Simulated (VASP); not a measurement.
# AlP3 (P6_3/mcm) in VASP: notebook

The runs below take AlP3 through single point, relaxation of cell and atoms, with PBE.

All numbers are computed with VASP 6.6.1; they aren't measurements. Logs are shortened: lines on timing, memory, paths and dates and some standing lists are left out, and cuts for length are marked.

### 1 The crystal as given

It takes space group P6_3/mcm (No. 193, hexagonal). The conventional cell has a = 4.658 Å, b = 4.658 Å, c = 7.133 Å, α = 90.00°, β = 90.00°, γ = 120.00°. Al (site symmetry -3m) has 6 P at 2.51 Å as nearest neighbours. P (site symmetry m2m) has 2 Al at 2.51 Å and 4 P at 2.52 Å as nearest neighbours.

The cell was built by a generator and needn't be a form met in nature.

### 2 Single point, PBE

Contents of INCAR:

```
PREC = Accurate ; ENCUT = 520
EDIFF = 1E-6 ; ISMEAR = 0
SIGMA = 0.1 ; LREAL = False
LASPH = True ; NELM = 100
ALGO = Normal ; ISIF = 2
LWAVE = False ; LCHARG = False
GGA = PE ; NBANDS = 28
```

Contents of KPOINTS:

```
Automatic mesh
0
Gamma
  6 6 4
```

Contents of POSCAR:

```
AlP3
1.0
    4.6576927568      0.0000000000      0.0000000000
   -2.3288463784      4.0336802504      0.0000000000
    0.0000000000      0.0000000000      7.1332775008
Al P
2 6
Direct
    0.0000000000      0.0000000000      0.0000000000
    0.0000000000      0.0000000000      0.5000000000
    0.3801155425      0.0000000000      0.2500000000
    0.3801155425      0.3801155425      0.7500000000
    0.0000000000      0.3801155425      0.2500000000
    0.6198844575      0.0000000000      0.7500000000
    0.6198844575      0.6198844575      0.2500000000
    0.0000000000      0.6198844575      0.7500000000
```

Potentials or basis: VASP PAW PBE potentials, release 64 (Al, P).

Launch:

```bash
$ cat potpaw_PBE.64/Al/POTCAR potpaw_PBE.64/P/POTCAR > POTCAR
$ mpirun -np 1 vasp_std > vasp.out
```

OUTCAR:

```text
PREC = Accurate
   ENCUT = 520
   EDIFF = 1E-6
   ISMEAR = 0
   LREAL = False
   LASPH = True
   NELM = 100
   ISIF = 2
   GGA = PE

 ion  position               nearest neighbor table
   1  0.000  0.000  0.000-   4 2.51   5 2.51   7 2.51   8 2.51   3 2.51   6 2.51
   2  0.000  0.000  0.500-   4 2.51   5 2.51   7 2.51   8 2.51   3 2.51   6 2.51
   3  0.380  0.000  0.250-   1 2.51   2 2.51   7 2.52   5 2.52   7 2.52   5 2.52
   4  0.380  0.380  0.750-   1 2.51   2 2.51   6 2.52   6 2.52   8 2.52   8 2.52
   5  0.000  0.380  0.250-   1 2.51   2 2.51   3 2.52   3 2.52   7 2.52   7 2.52
   6  0.620  0.000  0.750-   1 2.51   2 2.51   8 2.52   4 2.52   4 2.52   8 2.52
   7  0.620  0.620  0.250-   1 2.51   2 2.51   3 2.52   3 2.52   5 2.52   5 2.52
   8  0.000  0.620  0.750-   1 2.51   2 2.51   6 2.52   6 2.52   4 2.52   4 2.52

  LATTYP: Found a hexagonal cell.
 ALAT       =     4.6576927568
 C/A-ratio  =     1.5315045181

  Lattice vectors:

 A1 = (   4.6576927568,   0.0000000000,   0.0000000000)
 A2 = (  -2.3288463784,   4.0336802504,   0.0000000000)
 A3 = (   0.0000000000,   0.0000000000,   7.1332775008)

Analysis of symmetry for initial positions (statically):
=====================================================================
 Subroutine PRICEL returns:
 Original cell was already a primitive cell.

 Routine SETGRP: Setting up the symmetry group for a
 hexagonal supercell.

 Subroutine GETGRP returns: Found 24 space group operations
 (whereof 12 operations were pure point group operations)
 out of a pool of 24 trial point group operations.

The static configuration has the point symmetry D_3d.
 The point group associated with its full space group is D_6h.

Analysis of symmetry for dynamics (positions and initial velocities):
=====================================================================
 Subroutine PRICEL returns:
 Original cell was already a primitive cell.

 Routine SETGRP: Setting up the symmetry group for a
 hexagonal supercell.

 Subroutine GETGRP returns: Found 24 space group operations
 (whereof 12 operations were pure point group operations)
 out of a pool of 24 trial point group operations.

The dynamic configuration has the point symmetry D_3d.
 The point group associated with its full space group is D_6h.

 Subroutine INISYM returns: Found 24 space group operations
 (whereof 12 operations are pure point group operations),
 and found     1 'primitive' translations

----------------------------------------------------------------------------------------

                                     Primitive cell

  volume of cell :     134.0175

  direct lattice vectors                    reciprocal lattice vectors
     4.657692757  0.000000000  0.000000000     0.214698575  0.123956280  0.000000000
    -2.328846378  4.033680250  0.000000000     0.000000000  0.247912561  0.000000000
     0.000000000  0.000000000  7.133277501     0.000000000  0.000000000  0.140188013

  length of vectors
     4.657692757  4.657692757  7.133277501     0.247912561  0.247912561  0.140188013

  position of ions in fractional coordinates (direct lattice)
     0.000000000  0.000000000  0.000000000
     0.000000000  0.000000000  0.500000000
     0.380115543  0.000000000  0.250000000
     0.380115543  0.380115543  0.750000000
     1.000000000  0.380115543  0.250000000
     0.619884457  0.000000000  0.750000000
     0.619884457  0.619884457  0.250000000
     1.000000000  0.619884457  0.750000000

  ion indices of the primitive-cell ions
   primitive index   ion index
                 1           1
                 2           2
                 3           3
                 4           4
                 5           5
                 6           6
                 7           7
                 8           8

----------------------------------------------------------------------------------------

 KPOINTS: Automatic mesh

Automatic generation of k-mesh.
 Grid dimensions read from file:
 generate k-points for:    6    6    4

 Generating k-lattice:

  Cartesian coordinates                     Fractional coordinates (reciprocal lattice)
     0.035783096  0.020659380  0.000000000     0.166666667 -0.000000000  0.000000000
     0.000000000  0.041318760  0.000000000     0.000000000  0.166666667  0.000000000
     0.000000000  0.000000000  0.035047003     0.000000000  0.000000000  0.250000000

  Length of vectors
     0.041318760  0.041318760  0.035047003

  Shift w.r.t. Gamma in fractional coordinates (k-lattice)
     0.000000000  0.000000000  0.000000000

 Subroutine IBZKPT returns following result:
 ===========================================

 Found     21 irreducible k-points:

 Following reciprocal coordinates:
            Coordinates               Weight
  0.000000  0.000000  0.000000      1.000000
  0.166667 -0.000000  0.000000      6.000000
  0.333333 -0.000000  0.000000      6.000000
  0.500000 -0.000000  0.000000      3.000000
  0.166667  0.166667  0.000000      6.000000
  0.333333  0.166667  0.000000     12.000000
[... 13 lines left out ...]
  0.333333  0.166667  0.500000     12.000000
  0.333333  0.333333  0.500000      2.000000
   k-points           NKPTS =     21   k-points in BZ     NKDIM =     21   number of bands    NBANDS=     28
   number of dos      NEDOS =    301   number of ions     NIONS =      8
   total plane-waves  NPLWV =  69984
   dimension x,y,z NGX =    36 NGY =   36 NGZ =   54
   dimension x,y,z NGXF=    72 NGYF=   72 NGZF=  108
   ions per type =               2   6
   NGX,Y,Z   is equivalent  to a cutoff of  12.85, 12.85, 12.59 a.u.
   NGXF,Y,Z  is equivalent  to a cutoff of  25.70, 25.70, 25.17 a.u.
 SYSTEM =  unknown system
   PREC   = accura    normal or accurate (medium, high low for compatibility)
   ISTART =      0    job   : 0-new  1-cont  2-samecut
   ICHARG =      2    charge: 1-file 2-atom 10-const
   ISPIN  =      1    spin polarized calculation?
   LNONCOLLINEAR =      F non collinear calculations
   LSORBIT =      F    spin-orbit coupling
   LASPH  =      T    aspherical Exc in radial PAW
   ENCUT  =  520.0 eV  38.22 Ry    6.18 a.u.   8.66  8.66 13.26*2*pi/ulx,y,z
   NELM   =    100;   NELMIN=  2; NELMDL= -5     # of ELM steps
   EDIFF  = 0.1E-05   stopping-criterion for ELM
   LREAL  =      F    real-space projection
[... 7 lines left out ...]
   TEBEG  =    0.0;   TEEND  =   0.0 temperature during run
   PSTRESS=    0.0 pullay stress
   NELECT =      36.0000    total number of electrons
   NUPDOWN=      -1.0000    fix difference up-down
   EMIN   =  10.00;   EMAX   =-10.00  energy-range for DOS
   EFERMI =   0.00;   METHOD = LEGACY
   ISMEAR =     0;   SIGMA  =   0.10  broadening in eV -4-tet -1-fermi 0-gaus
   EFERMI_NEDOS =   21; number of points for ismear=-14 and -15
   IALGO  =     38    algorithm
   IMIX   =      4    mixing-type and parameters
     AMIX     =   0.40;   BMIX     =  1.00
     AMIX_MAG =   1.60;   BMIX_MAG =  1.00
  volume/ion in A,a.u.               =      16.75       113.05
  Fermi-wavevector in a.u.,A,eV,Ry     =   1.056303  1.996123 15.181055  1.115776
  Thomas-Fermi vector in A             =   2.191534
   LORBIT       =      0    0 simple, 1 ext, 2 COOP (PROOUT), +10 PAW based schemes
   GGA     = PE    functional components
   LHFCALC =     F    Hartree Fock is set to
   AEXX    =    0.0000 exact exchange contribution
   IVDW    =     0    specifies the selected vdW correction
   LEPSILON=     F    determine dielectric tensor
   LRPA    =     F    only Hartree local field effects (RPA)
 non-spin polarized calculation
 Gauss-broadening in eV      SIGMA  =   0.10
  energy-cutoff  :      520.00
  volume of cell :      134.02
 maximum number of plane-waves:      3633
 NGX is ok and might be reduce to    36
   NGX = 17   NGY = 17   NGZ = 27

 number of electron      36.0000001 magnetization

 Free energy of the ion-electron system (eV)
  ---------------------------------------------------
  ext. energy  EPLUGINS =         0.00000000
  ---------------------------------------------------
  free energy    TOTEN  =       -38.27107568 eV

  energy without entropy =      -38.23825751  energy(sigma->0) =      -38.25466660

 E-fermi :   7.1261     XC(G=0): -10.4096

 val. band max:        7.0963182361   @ k =   0.1667   0.1667   0.2500
 cond. band min:       7.1523900756   @ k =   0.1667  -0.0000   0.2500
 fundamental gap:      0.0560718395
 Fermi energy:         7.1260722537

 k-point     1 :       0.0000    0.0000    0.0000
  band No.  band energies     occupation
      1      -7.3004      2.00000
      2      -6.4975      2.00000
      3      -0.2696      2.00000
      4      -0.0274      2.00000
      5      -0.0274      2.00000
      6       0.0300      2.00000
[... 20 lines left out ...]
     27      13.5878      0.00000
     28      13.8534      0.00000

 k-point     2 :       0.1667   -0.0000    0.0000
  band No.  band energies     occupation
      1      -7.0623      2.00000
      2      -6.2653      2.00000
      3      -1.5812      2.00000
      4      -0.9823      2.00000
      5      -0.6839      2.00000
      6      -0.4395      2.00000
[... 20 lines left out ...]
     27      12.6430      0.00000
     28      13.2591      0.00000

 k-point     3 :       0.3333   -0.0000    0.0000
  band No.  band energies     occupation
      1      -6.3541      2.00000
      2      -5.5794      2.00000
      3      -3.5347      2.00000
      4      -2.7838      2.00000
      5      -1.3255      2.00000
      6      -1.0294      2.00000
[... 523 lines left out ...]
      3      -3.8867      2.00000
      4      -3.8867      2.00000
      5      -2.4723      2.00000
      6      -2.4723      2.00000
[... 20 lines left out ...]
     27      12.8035      0.00000
     28      12.8035      0.00000

 k-point    21 :       0.3333    0.3333    0.5000
  band No.  band energies     occupation
      1      -4.3588      2.00000
      2      -4.3588      2.00000
      3      -4.3588      2.00000
      4      -4.3588      2.00000
      5      -3.5920      2.00000
      6      -3.5920      2.00000
[... 20 lines left out ...]
     27      13.0749      0.00000
     28      13.0749      0.00000

------------------------ aborting loop because EDIFF is reached ----------------------------------------

  FORCE on cell =-STRESS in cart. coord.  units (eV):
  Direction    XX          YY          ZZ          XY          YZ          ZX
  --------------------------------------------------------------------------------------
  -------------------------------------------------------------------------------------
  Total       -0.0198034     -0.0198034      0.1353709      0.0000000      0.0000000      0.0000000
  in kB       -0.2367490     -0.2367490      1.6183578      0.0000000      0.0000000      0.0000000
  external PRESSURE =       0.3816199 kB  Pullay stress =       0.0000000 kB

 VOLUME and BASIS-vectors are now :
 -----------------------------------------------------------------------------
  energy-cutoff  :      520.00
  volume of cell :      134.02
      direct lattice vectors                 reciprocal lattice vectors
     4.657692757  0.000000000  0.000000000     0.214698575  0.123956280  0.000000000
    -2.328846378  4.033680250  0.000000000     0.000000000  0.247912561  0.000000000
     0.000000000  0.000000000  7.133277501     0.000000000  0.000000000  0.140188013

 POSITION                                       TOTAL-FORCE (eV/Angst)
 -----------------------------------------------------------------------------------
      0.00000      0.00000      0.00000         0.000000      0.000000     -0.000000
      0.00000      0.00000      3.56664         0.000000      0.000000     -0.000000
      1.77046      0.00000      1.78332         0.008045      0.000000     -0.000000
      0.88523      1.53326      5.34996         0.004023      0.006968     -0.000000
     -0.88523      1.53326      1.78332        -0.004023      0.006968     -0.000000
      2.88723      0.00000      5.34996        -0.008045     -0.000000      0.000000
      1.44362      2.50042      1.78332        -0.004023     -0.006968      0.000000
     -1.44362      2.50042      5.34996         0.004023     -0.006968     -0.000000
 -----------------------------------------------------------------------------------
    total drift:                                0.000000      0.000000     -0.000000

  FREE ENERGIE OF THE ION-ELECTRON SYSTEM (eV)
  ---------------------------------------------------
  free  energy   TOTEN  =       -38.2710756761 eV

  energy  without entropy=      -38.2382575143  energy(sigma->0) =      -38.25466660
```

Wall time 44 s (1 thread of Intel Xeon Platinum 8488C (Sapphire Rapids), shared host); peak memory 0.27 GiB.

Results:

```yaml
Free_energy: -38.2711 eV
Pressure: 0.0 GPa
Largest_force: 0.008 eV/Å
Band_gap_on_the_k_mesh: none (metal or under the smearing width)
```

Forces on the atoms (eV/Å):
```
Al   0.000  0.000  0.000
Al   0.000  0.000  0.000
P    0.008  0.000  0.000
P    0.004  0.007  0.000
P   -0.004  0.007  0.000
P   -0.008  0.000  0.000
P   -0.004 -0.007  0.000
P    0.004 -0.007  0.000
```

Levels at points of the mesh, in eV from the Fermi level:
```csv
k point,band 15,band 16,band 17,band 18,band 19,band 20,band 21,band 22
"(0.00, 0.00, 0.00)",-3.45,-2.97,-0.59,-0.59,-0.04,-0.04,1.27,2.47
"(0.50, 0.00, 0.00)",-0.68,-0.62,-0.14,0.50,0.70,1.37,1.70,1.92
"(0.00, 0.00, 0.50)",-3.84,-3.84,0.17,0.17,0.17,0.17,3.86,3.86
"(0.50, 0.00, 0.50)",-0.60,-0.60,0.19,0.19,1.03,1.03,1.81,1.81
```

(Continued in part 2 of 2.)
